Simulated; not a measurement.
Method: DFT PBE, scalar-relativistic, plane waves, PAW. All cells share a 420 eV cutoff and Γ-centred k meshes spaced about 0.3 Å⁻¹ or finer (0.25 for metals, 2π included). No spin polarisation.

Temperature and zero-point effects are left out.

Compare these two cells of In₅Sb, each relaxed at this level.

A.

```yaml
crystal:
  lattice:
    - [5.99028, 0.00000, 0.00000]
    - [-2.99514, 5.18773, 0.00000]
    - [0.00000, 0.00000, 5.36659]
  atoms:
    - { symbol: In, position: [0.33333, 0.66667, 0.50000] }
    - { symbol: In, position: [0.00000, 0.66789, 0.00000] }
    - { symbol: In, position: [0.66789, 0.00000, 0.00000] }
    - { symbol: In, position: [0.33211, 0.33211, 0.00000] }
    - { symbol: In, position: [0.66667, 0.33333, 0.50000] }
    - { symbol: Sb, position: [0.00000, 0.00000, 0.50000] }
```

B.

```yaml
crystal:
  lattice:
    - [4.59666, 0.00000, 0.00000]
    - [0.00000, 4.69232, 0.00000]
    - [0.00000, 0.00000, 17.27471]
  atoms:
    - { symbol: In, position: [0.00000, 0.50000, 0.57545] }
    - { symbol: In, position: [0.50000, 0.00000, 0.58329] }
    - { symbol: In, position: [0.00000, 0.50000, 0.10565] }
    - { symbol: In, position: [0.50000, 0.00000, 0.30650] }
    - { symbol: In, position: [0.00000, 0.50000, 0.86530] }
    - { symbol: In, position: [0.50000, 0.00000, 0.88760] }
    - { symbol: In, position: [0.00000, 0.00000, 0.43009] }
    - { symbol: In, position: [0.50000, 0.50000, 0.44143] }
    - { symbol: In, position: [0.00000, 0.00000, 0.72518] }
    - { symbol: In, position: [0.50000, 0.50000, 0.72947] }
    - { symbol: Sb, position: [0.50000, 0.50000, 0.20611] }
    - { symbol: Sb, position: [0.00000, 0.00000, 0.00394] }
```

Problem. Which form is favoured at zero pressure, and by what margin per atom?

Solution. A is lower, by 7 meV/atom. A has In and Sb ordered on hcp sites, space group P-62m (No. 189), 27.8 Å³/atom and no gap on its mesh; B has space group Pmm2 (No. 25), 31.0 Å³/atom and no gap. Counting In atoms around Sb (those within 1.25 times the shortest such distance or 1.15 times the sum of covalent radii, 1.27 where that leaves under three; a plus sign parts nearer from farther groups; the shortest distance is added where it exceeds 1.18 times the sum of covalent radii; a slash parts the counts of unlike sites), A has Sb 12 from 3.3 Å and B has Sb 4/4+2. The denser one is the lower, and pressure would at first widen the difference. Both come from trial cells of a structure search, whose lowest cell (P4/mmm, 27.8 Å³/atom) lies 16 meV/atom below the lower of the two.

For metals, differences of a few meV/atom aren't resolved. Spin–orbit coupling, which can matter for Sb, is left out. With atoms moved at random, A went lower on a coarse mesh, which no converged run confirmed. Other cells relaxed within their symmetry can be saddle points. Some types were kept out of the candidates beforehand, so the set may lack a known form.

Of two of the runs behind this (PBE cell relaxation; inputs of 6 atoms), the shorter took 46 s of wall time and the longer 65 s, on one thread of Intel Xeon 6975P-C (Granite Rapids). Launch command: `dft run input.yaml --threads 1 --pin off --max-ram 2560MiB --backend cpu --events-out ev --progress --plain --runs-dir out`. The hosts were shared with other jobs. The program was a development build.
